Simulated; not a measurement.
Method: DFT PBE, scalar-relativistic, plane waves, PAW. All cells share a 420 eV cutoff and Γ-centred k meshes spaced about 0.3 Å⁻¹ or finer (0.25 for metals, 2π included). No spin polarisation.

These are static total energies at zero pressure.

Two relaxed structures of InAg4Cl3:

A.

```
In Ag Cl
1.0
     3.00329    1.73395    6.81413
    -3.00329    1.73395    6.81413
     0.00000   -3.46790    6.81413
In Ag Cl
1 4 3
Direct
  0.91462 0.91462 0.91462
  0.62976 0.09080 0.62976
  0.09080 0.62976 0.62976
  0.62976 0.62976 0.09080
  0.67340 0.67340 0.67340
  0.35761 0.35761 0.35761
  0.55241 0.55241 0.55241
  0.15232 0.15232 0.15232
```

B.

```
In Ag Cl
1.0
     3.68540    0.00000    0.00000
     0.00000    3.68540    0.00000
     0.00000    0.00000   15.54481
In Ag Cl
1 4 3
Direct
  0.00000 0.00000 0.00000
  0.50000 0.00000 0.86654
  0.50000 0.00000 0.37901
  0.00000 0.50000 0.62099
  0.00000 0.50000 0.13346
  0.00000 0.00000 0.50000
  0.00000 0.00000 0.74168
  0.00000 0.00000 0.25832
```

Task: Which is lower in energy, and by how much?

Result: A is lower, by 34 meV/atom. A has space group R3m (No. 160), 26.6 Å³/atom and a gap of 1.39 eV on its mesh; B has space group P-4m2 (No. 115), 26.4 Å³/atom and no gap. Counting Cl atoms around Ag and In (those within 1.25 times the shortest such distance or 1.15 times the sum of covalent radii; a plus sign parts nearer from farther groups; the shortest distance is added where it is long for a bond; a slash parts the counts of unlike sites), A has In 3+6 from 3.5 Å, Ag 1/2+2 and B has In 2 from 4.0 Å, Ag 2/4. In A, In is surrounded by 3 Ag at 3.12 Å and 3 Cl at 3.52 Å; around Ag on a site of symmetry m lie 2 Cl at 2.66–2.80 Å, 3 Ag at 2.76–2.77 Å, 2 Cl at 3.09 Å, 1 In at 3.12 Å and 2 Ag at 3.24 Å; Cl on its first site has 3 Ag at 2.66 Å; 3 more sites not described. In B, In is surrounded by 4 Ag at 2.77 Å; around Ag on its first site lie 2 Cl at 2.68 Å and 2 In at 2.77 Å; Cl on a site of symmetry -4m2 is surrounded by 4 Ag at 2.63 Å; 2 more sites not described. Both come from trial cells of a structure search, whose lowest cell (R3m, 30.6 Å³/atom) lies 75 meV/atom below the lower of the two.

Kohn–Sham gaps at this level usually fall short of measured ones. The zero gap of P-4m2 may come from the functional, which often closes small gaps, or the cell may be a true semimetal. Trial moments fell under 0.15 μB along the way in P-4m2; another start might hold them. Cells relaxed within their symmetry can be saddle points. Some types were kept out of the candidates beforehand, so the set may lack a known form.

Wall-clock times with 8 atoms in the input, where recorded: PBE single point (2 runs), 36 s each; PBE cell relaxation (3 runs), 83 s to 2.1 min each. They ran on one thread of Arm Neoverse V2. Launch command: `dft run input.yaml --threads 1 --pin off --max-ram 2560MiB --backend cpu --events-out ev --progress --plain --runs-dir out`. The times give a sense of scale, and aren't a controlled comparison. The hosts were shared, so the times are rough. The program was a development build.
